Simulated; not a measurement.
The calculation used DFT PBE, scalar-relativistic, plane waves, PAW. Settings: cutoff 420 eV, Γ-centred meshes spaced at most about 0.3 Å⁻¹, and about 0.25 Å⁻¹ or finer for metals (2π included), Gaussian smearing. No spin polarisation.

All energies are static (0 K, no zero-point motion).

**Question.** Order these relaxed structures of SrInH3 by energy, lowest first, with the energy over the lowest of them.
1.

Space group Cmmm (No. 65). a = 5.312 Å, b = 7.113 Å, c = 4.198 Å, α = 90.00°, β = 90.00°, γ = 90.00°
```csv
atom,site,symmetry,x,y,z
Sr,2d,mmm,0.0000,0.0000,0.5000
In,2b,mmm,0.5000,0.0000,0.0000
H,4e,..2/m,0.2500,0.7500,0.0000
H,2c,mmm,0.5000,0.0000,0.5000
```

2.

Space group Pm-3m (No. 221). a = 4.272 Å, b = 4.272 Å, c = 4.272 Å, α = 90.00°, β = 90.00°, γ = 90.00°
| atom | site | symmetry | x | y | z |
| --- | --- | --- | --- | --- | --- |
| Sr | 1a | m-3m | 0.0000 | 0.0000 | 0.0000 |
| In | 1b | m-3m | 0.5000 | 0.5000 | 0.5000 |
| H | 3c | 4/mm.m | 0.5000 | 0.5000 | 0.0000 |

3.

Space group P6/mmm (No. 191). a = 4.081 Å, b = 4.081 Å, c = 7.022 Å, α = 90.00°, β = 90.00°, γ = 120.00°
| atom | site | symmetry | x | y | z |
| --- | --- | --- | --- | --- | --- |
| Sr | 1a | 6/mmm | 0.0000 | 0.0000 | 0.0000 |
| In | 1b | 6/mmm | 0.0000 | 0.0000 | 0.5000 |
| H | 3g | mmm | 0.5000 | 0.0000 | 0.5000 |

4.

Space group Pm-3m (No. 221). a = 4.662 Å, b = 4.662 Å, c = 4.662 Å, α = 90.00°, β = 90.00°, γ = 90.00°
| atom | site | symmetry | x | y | z |
| --- | --- | --- | --- | --- | --- |
| Sr | 1b | m-3m | 0.5000 | 0.5000 | 0.5000 |
| In | 1a | m-3m | 0.0000 | 0.0000 | 0.0000 |
| H | 3c | 4/mm.m | 0.5000 | 0.5000 | 0.0000 |

**Answer.** 1 (0 meV/atom), 4 (11 meV/atom), 2 (35 meV/atom), 3 (595 meV/atom). Forms: cell 1 Cmmm; cell 4 cubic perovskite type, Pm-3m; cell 2 cubic perovskite type, Pm-3m; cell 3 P6/mmm. Counting H atoms around In and Sr (those within 1.25 times the shortest such distance or 1.15 times the sum of covalent radii; a plus sign parts nearer from farther groups; the shortest distance is added where it is long for a bond): cell 1 has Sr 2+8, In 6; cell 4 has Sr 6, In 12 from 3.3 Å; cell 2 has Sr 12, In 6; cell 3 has Sr 12+12 from 4.1 Å, In 6. All come from invented guesses. The lowest form computed isn't among them: it has space group P4mm (No. 99), 16.8 Å³/atom and lies 29 meV/atom below the best shown. Even the lowest of the cells shown lies +0.05 eV/atom against the elements.

The k mesh leaves some 4 meV/atom of noise in the energy of each metallic cell. With hydrogen, zero-point motion can shift such differences by 10 meV/atom or more. Cells relaxed within their symmetry can be saddle points. Some candidate types were left out of the draw beforehand, so a known form may be missing.
